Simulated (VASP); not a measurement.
# InAs (strained wurtzite): a PBE single-point calculation in VASP

INCAR

```
SIGMA = 0.02
NBANDS = 26
LASPH = .TRUE.
LELF = .TRUE.
EDIFF = 1E-7
GGA = PE
ISIF = 2
LCHARG = .TRUE.
IBRION = -1
LWAVE = .FALSE.
ENCUT = 520
ISMEAR = -1
NSW = 0
LREAL = .FALSE.
NELM = 120
PREC = Accurate
```

KPOINTS

```
KPOINTS created by Atomic Simulation Environment
0
Gamma
12 12 4
0 0 0
```

KPOINTS_OPT

```
special points
7
Reciprocal
0.0000000000 0.0000000000 0.0000000000 1
0.5000000000 0.0000000000 0.0000000000 1
0.3333333333 0.3333333333 0.0000000000 1
0.0000000000 0.0000000000 0.5000000000 1
0.5000000000 0.0000000000 0.5000000000 1
0.3333333333 0.3333333333 0.5000000000 1
-0.0078120000 0.0000000000 0.0000000000 1
```

POSCAR

```
In As
 1.0000000000000000
     4.3120589091025323    0.0000000000288676    0.0000000000000000
    -2.1560294545762662    3.7343525578833732    0.0000000000000000
     0.0000000000000000    0.0000000000000000    6.9375869407000001
 In  As
   2   2
Cartesian
 -0.0000000000166664  2.4895683719318713 -0.0101178593244422
  2.1560294545429328  1.2447841859803694  3.4586756110255585
 -0.0000000000166664  2.4895683719318713  2.6117129620869424
  2.1560294545429328  1.2447841859803694  6.0805064324369429
```

VASP ran with the recommended PBE PAW datasets (36 valence electrons in the cell).

Command

```
mpirun -np 1 vasp_std
```

From OUTCAR

```
k-points           NKPTS =     57   k-points in BZ     NKDIM =     57   number of bands    NBANDS=     26

   NELECT =      36.0000    total number of electrons

   dimension x,y,z NGX =    32 NGY =   32 NGZ =   54
   dimension x,y,z NGXF=    64 NGYF=   64 NGZF=  108

  energy-cutoff  :      520.00
  volume of cell :      111.71
      direct lattice vectors                 reciprocal lattice vectors
     4.312058909  0.000000000  0.000000000     0.231907778  0.133892018  0.000000000
    -2.156029455  3.734352558  0.000000000    -0.000000000  0.267784036  0.000000000
     0.000000000  0.000000000  6.937586941     0.000000000  0.000000000  0.144142338

 k-points in reciprocal lattice and weights: KPOINTS created by Atomic Simulation Env
   0.00000000  0.00000000  0.00000000       0.002
   0.08333333  0.00000000  0.00000000       0.010
   0.16666667  0.00000000  0.00000000       0.010
   0.25000000 -0.00000000  0.00000000       0.010
   0.33333333 -0.00000000  0.00000000       0.010
   0.41666667  0.00000000  0.00000000       0.010
   0.50000000 -0.00000000  0.00000000       0.005
   0.08333333  0.08333333  0.00000000       0.010
   ...

 E-fermi :   4.4367

 k-point     1 :       0.0000    0.0000    0.0000
  band No.  band energies     occupation
      1     -10.0991      2.00000
      2      -9.9702      2.00000
      3      -9.9645      2.00000
      4      -9.9645      2.00000
      5      -9.9449      2.00000
      6      -9.9449      2.00000
      7      -9.8613      2.00000
      8      -9.8613      2.00000
      9      -9.8367      2.00000
     10      -9.8367      2.00000
     11      -7.3978      2.00000
     12      -5.8901      2.00000
     13      -1.2619      2.00000
     14       3.3265      2.00000
     15       3.3265      2.00000
     16       4.2498      1.99983
     17       4.4150      1.49457
     18       4.4150      1.49457
     19       4.4290      1.19083
     20       4.9603      0.00000
     21       8.1178      0.00000
     22       8.1178      0.00000
     23       8.6631      0.00000
     24       9.7241      0.00000
     25       9.7241      0.00000
     26      11.5783      0.00000

 k-point     2 :       0.0833    0.0000    0.0000
  band No.  band energies     occupation
      1     -10.1023      2.00000
      2      -9.9746      2.00000
      3      -9.9665      2.00000
      4      -9.9619      2.00000
      5      -9.9419      2.00000
      6      -9.9416      2.00000
      7      -9.8623      2.00000
      8      -9.8612      2.00000
      9      -9.8383      2.00000
     10      -9.8361      2.00000
     11      -7.3351      2.00000
     12      -5.8489      2.00000
     13      -1.2333      2.00000
     14       2.7514      2.00000
     15       3.2057      2.00000
     16       3.2997      2.00000
     17       4.3380      1.98577
     18       4.3400      1.98429
     19       5.2673      0.00000
     20       5.5170      0.00000
     21       7.9663      0.00000
     22       8.2576      0.00000
     23       8.7773      0.00000
     24       9.6313      0.00000
     25       9.9486      0.00000
     26      11.4472      0.00000

 k-point     3 :       0.1667    0.0000    0.0000
  band No.  band energies     occupation
      1     -10.1108      2.00000
      2      -9.9979      2.00000
      3      -9.9605      2.00000
      4      -9.9553      2.00000
      5      -9.9337      2.00000
      6      -9.9329      2.00000
      7      -9.8651      2.00000
      8      -9.8605      2.00000
      9      -9.8428      2.00000
     10      -9.8344      2.00000
     11      -7.1532      2.00000
     12      -5.7345      2.00000
     13      -1.1685      2.00000
     14       1.8505      2.00000
     15       2.2694      2.00000
     16       2.9179      2.00000
     17       4.0765      2.00000
     18       4.1368      2.00000
     19       5.9598      0.00000
     20       6.1968      0.00000
     21       7.9561      0.00000
     22       8.5975      0.00000
     23       8.8711      0.00000
     24       9.7715      0.00000
     25      10.5506      0.00000
     26      10.7307      0.00000

 k-point     4 :       0.2500   -0.0000    0.0000
  band No.  band energies     occupation
      1     -10.1222      2.00000
      2     -10.0289      2.00000
      3      -9.9528      2.00000
      4      -9.9474      2.00000
      5      -9.9220      2.00000
      6      -9.9213      2.00000
      7      -9.8689      2.00000
      8      -9.8578      2.00000
      9      -9.8485      2.00000
     10      -9.8321      2.00000
     11      -6.8704      2.00000
     12      -5.5775      2.00000
     13      -1.1404      2.00000
     14       1.0873      2.00000
     15       1.3440      2.00000
     16       2.5903      2.00000
     17       3.6630      2.00000
     18       3.8764      2.00000
     19       6.2277      0.00000
     20       6.4394      0.00000
     21       8.3768      0.00000
     22       8.8457      0.00000
     23       8.9237      0.00000
     24      10.4144      0.00000
     25      10.5492      0.00000
     26      11.3940      0.00000

 k-point     5 :       0.3333   -0.0000    0.0000
  band No.  band energies     occupation
      1     -10.1328      2.00000
      2     -10.0591      2.00000
      3      -9.9458      2.00000
      4      -9.9411      2.00000
      5      -9.9103      2.00000
      6      -9.9101      2.00000
      7      -9.8728      2.00000
      8      -9.8538      2.00000
      9      -9.8530      2.00000
     10      -9.8295      2.00000
     11      -6.5222      2.00000
     12      -5.4372      2.00000
     13      -1.2331      2.00000
     14       0.3372      2.00000
     15       0.9148      2.00000
     16       2.3107      2.00000
     17       3.1715      2.00000
     18       3.6385      2.00000
     19       6.1143      0.00000
     20       6.5754      0.00000
     21       8.3577      0.00000
     22       9.0746      0.00000
     23       9.1930      0.00000
     24      10.8746      0.00000
     25      11.2604      0.00000
     26      11.5003      0.00000

 k-point     6 :       0.4167    0.0000    0.0000
  band No.  band energies     occupation
      1     -10.1397      2.00000
      2     -10.0812      2.00000
      3      -9.9411      2.00000
      4      -9.9376      2.00000
      5      -9.9027      2.00000
      6      -9.9011      2.00000
      7      -9.8760      2.00000
      8      -9.8572      2.00000
      9      -9.8481      2.00000
     10      -9.8273      2.00000
     11      -6.1798      2.00000
     12      -5.3874      2.00000
     13      -1.3593      2.00000
     14      -0.3096      2.00000
     15       0.9335      2.00000
     16       2.1273      2.00000
     17       2.7261      2.00000
     18       3.4770      2.00000
     19       6.0002      0.00000
     20       6.5891      0.00000
     21       8.2243      0.00000
     22       9.0992      0.00000
     23       9.6160      0.00000
     24      10.7346      0.00000
     25      11.6499      0.00000
     26      12.4899      0.00000

 k-point     7 :       0.5000   -0.0000    0.0000
  band No.  band energies     occupation
      1     -10.1419      2.00000
      2     -10.0894      2.00000
      3      -9.9395      2.00000
      4      -9.9366      2.00000
      5      -9.9000      2.00000
      6      -9.8977      2.00000
      7      -9.8773      2.00000
      8      -9.8583      2.00000
      9      -9.8460      2.00000
     10      -9.8264      2.00000
     11      -6.0087      2.00000
     12      -5.4080      2.00000
     13      -1.3890      2.00000
     14      -0.5826      2.00000
     15       1.0101      2.00000
     16       2.0638      2.00000
     17       2.5257      2.00000
     18       3.4203      2.00000
     19       5.9574      0.00000
     20       6.5806      0.00000
     21       8.1696      0.00000
     22       9.0959      0.00000
     23      10.0434      0.00000
     24      10.2894      0.00000
     25      11.8709      0.00000
     26      12.8346      0.00000

 k-point     8 :       0.0833    0.0833    0.0000
  band No.  band energies     occupation
      1     -10.1081      2.00000
      2      -9.9906      2.00000
      3      -9.9623      2.00000
      4      -9.9573      2.00000
      5      -9.9366      2.00000
      6      -9.9356      2.00000
      7      -9.8639      2.00000
      8      -9.8612      2.00000
      9      -9.8411      2.00000
     10      -9.8352      2.00000
     11      -7.2128      2.00000
     12      -5.7710      2.00000
     13      -1.1861      2.00000
     14       2.1280      2.00000
     15       2.4964      2.00000
     16       3.0019      2.00000
     17       4.1488      2.00000
     18       4.1720      2.00000
     19       5.8587      0.00000
     20       6.1177      0.00000
     21       7.8089      0.00000
     22       8.4966      0.00000
     23       8.9630      0.00000
     24       9.5377      0.00000
     25      10.3886      0.00000
     26      11.1442      0.00000

 ...

  Total        1.9020851      1.9020851      3.0904157      0.0000000      0.0000000      0.0000000
  in kB       27.2792288     27.2792288     44.3219683      0.0000000      0.0000000      0.0000000
  external PRESSURE =      32.9601420 kB  Pullay stress =       0.0000000 kB

 POSITION                                       TOTAL-FORCE (eV/Angst)
 -----------------------------------------------------------------------------------
     -0.00000      2.48957      6.92747        -0.000000     -0.000000     -0.013480
      2.15603      1.24478      3.45868         0.000000      0.000000     -0.013480
     -0.00000      2.48957      2.61171        -0.000000      0.000000      0.013480
      2.15603      1.24478      6.08051         0.000000      0.000000      0.013480
 -----------------------------------------------------------------------------------
    total drift:                                0.000000      0.000000     -0.001593

  FREE ENERGIE OF THE ION-ELECTRON SYSTEM (eV)
  ---------------------------------------------------
  free  energy   TOTEN  =       -15.3300842260 eV

  energy  without entropy=      -15.3299219703  energy(sigma->0) =      -15.33000310
```

| Quantity | Value |
| --- | --- |
| gap between bands v and c | 0.01 eV |
| least direct gap | 0.01 eV |
| pressure | 3.3 GPa |
| largest force | 0.01 eV/Å |

Band v is the last that the valence electrons fill when counted band by band, and c is the next.

The run took about 2.3 min on one core of a shared host (Intel Xeon Platinum 8488C) and held 0.37 GiB at most.
